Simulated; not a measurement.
Theory: DFT PBE, scalar-relativistic, plane waves, PAW. All cells share a 420 eV cutoff and Γ-centred k meshes spaced about 0.3 Å⁻¹ or finer (0.25 for metals, 2π included). No spin polarisation.

These are static total energies at zero pressure.

Compare these two cells of Mo3W, each relaxed at this level.

A.

Space group P4/nmm:1 (No. 129). a = 3.166 Å, b = 3.166 Å, c = 12.666 Å, α = 90.00°, β = 90.00°, γ = 90.00°
| atom | site | symmetry | x | y | z |
| --- | --- | --- | --- | --- | --- |
| Mo | 2c | 4mm | 0.5000 | 0.0000 | 0.8116 |
| Mo | 2c | 4mm | 0.0000 | 0.5000 | 0.6868 |
| Mo | 2c | 4mm | 0.0000 | 0.5000 | 0.4376 |
| W | 2c | 4mm | 0.0000 | 0.5000 | 0.9369 |

B.

Space group P4/mmm (No. 123). a = 3.166 Å, b = 3.166 Å, c = 6.332 Å, α = 90.00°, β = 90.00°, γ = 90.00°
```
atom  site  symmetry       x       y       z
  Mo    2h       4mm  0.5000  0.5000  0.7494
  Mo    1b     4/mmm  0.0000  0.0000  0.5000
   W    1a     4/mmm  0.0000  0.0000  0.0000
```

Question: Which is lower in energy, and by how much?

Answer: B is lower, by 6 meV/atom. A has Mo and W ordered on bcc sites, space group P4/nmm (No. 129), 15.9 Å³/atom and no gap on its mesh; B has Mo and W ordered on bcc sites, space group P4/mmm (No. 123), 15.9 Å³/atom and no gap. Counting all near atoms (those within 1.25 times the shortest distance at each site; a plus sign parts nearer from farther groups), A and B both have Mo 8+6, W 8+6. Both come from trial cells of a structure search.

The k mesh leaves some 4 meV/atom of noise in the energy of each metallic cell. These runs have no spin–orbit coupling, which can matter for W. Trial moments fell under 0.15 μB along the way in P4/nmm and P4/mmm; another start might hold them. With atoms moved at random, B came back. A had no clear such test and can be a saddle point.

Wall times, where recorded: PBE single point (2 runs, 4 to 8 atoms), 15 to 46 s each on one thread; PBE cell relaxation (2 runs, 4 to 8 atoms), 51 s to 2.3 min each on one thread; PBE phonon run, 4.8 min on 3 threads. They ran on Arm Neoverse V2. Launch command of the longest: `dft run input.yaml --threads 3 --pin off --max-ram 7680MiB --backend cpu --events-out ev --progress --plain --runs-dir out`. This isn't a like-for-like benchmark. The hosts were shared, so the times are rough. The program was a development build.
